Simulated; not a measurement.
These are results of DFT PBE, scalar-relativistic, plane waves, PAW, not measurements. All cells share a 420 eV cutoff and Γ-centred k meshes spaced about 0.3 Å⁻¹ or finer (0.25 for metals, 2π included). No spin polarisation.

Temperature and zero-point effects are left out.

Two forms of Ta₅AlB₂ were relaxed alike.

1. Space group I4/mmm (No. 139), tetragonal, a = 4.337 Å, c = 12.557 Å. Ta on a site of symmetry 2mm is surrounded by 2 B at 2.45 Å, 1 Ta at 2.59 Å, 2 B at 2.61 Å, 2 Al at 2.85 Å, 2 Ta at 2.85 Å, 4 Ta at 3.07 Å and 1 Ta at 3.69 Å; Ta on a site of symmetry 4/mmm is surrounded by 8 Ta at 2.85 Å, 2 B at 2.99 Å and 4 Al at 3.07 Å; Al has 8 Ta at 2.85 Å, 4 Ta at 3.07 Å and 2 B at 3.29 Å; B has 4 Ta at 2.45 Å, 4 Ta at 2.61 Å, 1 Ta at 2.99 Å, 4 B at 3.08 Å and 1 Al at 3.29 Å.

2. Space group P4/mmm (No. 123), tetragonal, a = 5.807 Å, c = 3.534 Å. Ta on a site of symmetry m2m has 2 Al at 2.68 Å, 4 B at 2.71 Å, 6 Ta at 2.74–2.95 Å and 2 Ta at 3.53 Å; Ta on a site of symmetry 4/mmm has 8 Ta at 2.74 Å, 4 B at 2.90 Å and 2 Ta at 3.53 Å; around Al lie 8 Ta at 2.68 Å and 4 B at 2.90 Å; B has 8 Ta at 2.71 Å, 2 Al at 2.90 Å and 2 Ta at 2.90 Å.

Question: Which placement of the atoms is lower in energy, and by how much?

Answer: Cell 1 is lower, by 275 meV/atom. The two share one framework of sites and differ in which element sits where. Cell 1 has space group I4/mmm (No. 139), 14.8 Å³/atom and no gap on its mesh; cell 2 has space group P4/mmm (No. 123), 14.9 Å³/atom and no gap. Counting Al or Ta atoms around B (for each partner element, those within 1.25 times its shortest distance or 1.15 times the sum of covalent radii, where it is the nearest in units of that sum or under 1.3; a plus sign parts groups by distance over the sum of covalent radii), cell 1 has B 8+1 and cell 2 has B 10. Both come from trial cells of a structure search.

Spin–orbit coupling, which can matter for Ta, is left out. With atoms moved at random, cell 1 came back. Cell 2 had no clear such test and can be a saddle point.

Wall times, where recorded: PBE cell relaxation (2 runs, 8 atoms), 50 s to 1.7 min each on one thread; PBE phonon run, 23 min on 3 threads. They ran on Intel Xeon 6975P-C (Granite Rapids). Launch command of the longest: `dft run input.yaml --threads 3 --pin off --max-ram 7680MiB --backend cpu --events-out ev --progress --plain --runs-dir out`. Each time covers all that its run computed. The hosts were shared, and the program was a development build.
